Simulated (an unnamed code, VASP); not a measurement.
CuO in VASP and in the unnamed code

The input INCAR:

```
SYSTEM = CuO
ALGO     = Normal         ! electronic algorithm
EDIFF    = 1E-7           ! SCF threshold, eV
ENCUT    = 520            ! plane-wave cutoff, eV
GGA      = PE             ! functional
ISIF     = 2              ! what is computed and relaxed
ISMEAR   = -1             ! smearing method
LASPH    = .True.         ! aspherical terms in the spheres
LCHARG   = .False.        ! write CHGCAR
LREAL    = .False.        ! projectors in reciprocal space
LWAVE    = .False.        ! write WAVECAR
NBANDS   = 16             ! bands
NELM     = 100            ! most SCF steps
PREC     = Accurate       ! precision mode
SIGMA    = 0.05           ! smearing width, eV
```

File KPOINTS:

```
k-points
0
Gamma
  10 10 10
  0 0 0
```

POSCAR

```
CuO
1.0
    0.0000000000      2.3578779885      2.3578779885
    2.3578779885      0.0000000000      2.3578779885
    2.3578779885      2.3578779885      0.0000000000
Cu O
1 1
Direct
    0.0000000000      0.0000000000      0.0000000000
    0.2500000000      0.2500000000      0.2500000000
```

input.yaml

```yaml
crystal:
  lattice:
    - [0.0, 2.3578779885, 2.3578779885]
    - [2.3578779885, 0.0, 2.3578779885]
    - [2.3578779885, 2.3578779885, 0.0]
  atoms:
    - { symbol: Cu, position: [0.0, 0.0, 0.0] }
    - { symbol: O, position: [0.25, 0.25, 0.25] }
hamiltonian:
  xc: pbe
  pseudopotentials: { kind: paw }
kpoints:
  mp_grid: { grid: [10, 10, 10] }
scf:
  occupations: { method: fermi_dirac, width: 0.05 }
output:
  forces: true
  stress: true
  eigenvalues: true
```

Change from the starting cell: volume scaled by 1.04.

Alike in both runs: task single point; functional PBE; k mesh 10 × 10 × 10; occupations fermi-dirac, width 0.05 eV; no spin polarisation.

|  | VASP | unnamed code |
| --- | --- | --- |
| version | VASP 6.6.1 | unnamed code |
| potentials or method | VASP PAW PBE potentials, release 64 (Cu, O) | unnamed-code PAW |
| plane-wave cutoff (eV) | 520 | 420 |
| valence electrons in the cell | 17 | 25 |

The unnamed code gave:

| Item | Value |
| --- | --- |
| gap on the k mesh at the Fermi level (eV) | none |
| pressure (GPa) | -12.7 |

**Question.** Which values does VASP return?

**Answer.** gap on the k mesh at the Fermi level (eV): none; pressure (GPa): -12.4.

A gap of «none» marks a metal or a gap that the smearing closes. The two sets of potentials don't hold the same shells in valence.

Caveats: an odd number of electrons without spin polarisation forces a metal; a magnetic or distorted state may lie lower; the run has no spin polarisation; semilocal functionals often make such compounds metallic where correlation or magnetic order opens a gap, which also shifts bond lengths; the pressure holds a Pulay correction of +0.6 GPa for the finite cutoff (unnamed code).

Cost of the runs:

- unnamed code: 2.4 s of wall time on 2 threads of an AMD EPYC (Zen 3), started by `dft run input.yaml --threads 2 --pin off --max-ram 5632MiB --backend cpu --events-out ev --progress --plain --runs-dir out`.

Each run was timed once on a shared host, so it is rough. A time includes anything else that the run computed. The unnamed code was a development build.
